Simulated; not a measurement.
## BaZnCO3F2 — O-17 NMR of the central transition

Cell: a diffraction structure from the COD, its atoms then relaxed with PBE in this cell.

```cif
data_BaZnCO3F2
_symmetry_space_group_name_H-M 'P6_3/m'
_symmetry_Int_Tables_number 176
_cell_length_a 4.8523
_cell_length_b 4.8523
_cell_length_c 9.8540
_cell_angle_alpha 90.000
_cell_angle_beta 90.000
_cell_angle_gamma 120.000
loop_
_atom_site_label
_atom_site_type_symbol
_atom_site_symmetry_multiplicity
_atom_site_Wyckoff_symbol
_atom_site_fract_x
_atom_site_fract_y
_atom_site_fract_z
Ba Ba 2 b 0.0000 0.0000 0.0000
Zn Zn 2 c 0.3333 0.6667 0.2500
C C 2 d 0.6667 0.3333 0.2500
O O 6 h 0.3753 0.2711 0.2500
F F 4 f 0.3333 0.6667 0.0440
```

One atom of each set is listed.

The numbers come from a DFT calculation (r2SCAN, plane waves and PAW, scalar-relativistic, 500 eV cutoff, Γ-centred 5×5×3 k-points, Fermi–Dirac smearing 0.02 eV).

O-17 has I = 5/2 and Q = -25.58 mb (Pyykkö 2018); at 35.2 T its Larmor frequency is ν₀ = 203.3 MHz. Only the quadrupole interaction is simulated: positions count from each site's isotropic chemical shift, and J coupling is left out, as are shift anisotropy and dipolar coupling, which fast spinning averages.

Simulated pattern of one O site (fast magic-angle spinning, Gaussian broadening 0.1 kHz):

(offset (kHz), height): (-4.301, 0), (-4.109, 4), (-3.918, 8), (-3.726, 9), (-3.534, 9), (-3.343, 17), (-3.151, 27), (-2.959, 29), (-2.767, 33), (-2.576, 37), (-2.384, 51), (-2.192, 100), (-2.001, 73), (-1.809, 67), (-1.617, 70), (-1.426, 86), (-1.234, 79), (-1.042, 60), (-0.851, 51), (-0.659, 46), (-0.467, 42), (-0.275, 38), (-0.084, 13), (0.108, 0)

Question: Which |C_Q| and η does the pattern imply?

Answer: The pattern spans 4.00 kHz before broadening and its centre of gravity is at -1.73 kHz, which fixes P_Q; the places of the horns and steps fix η. That gives P_Q = 7.64 MHz, |C_Q| = 7.29 MHz and η = 0.55. The sign of C_Q can't be read from the pattern.

At O V_zz points along the shorter of its two bonds, to C (within 6°).

The largest force is 0.5 eV/Å, so the atoms aren't at the calculated equilibrium and relaxing them would move these values.

The run behind this (16 atoms in its input) took 21 s of wall time on one thread of Intel Xeon Platinum 8488C (Sapphire Rapids). The command was `dft run input.yaml --threads 1 --pin off --max-ram 2560MiB --backend cpu --events-out ev --progress --plain --runs-dir out`. The host was shared, so the time is rough. The program was a development build.
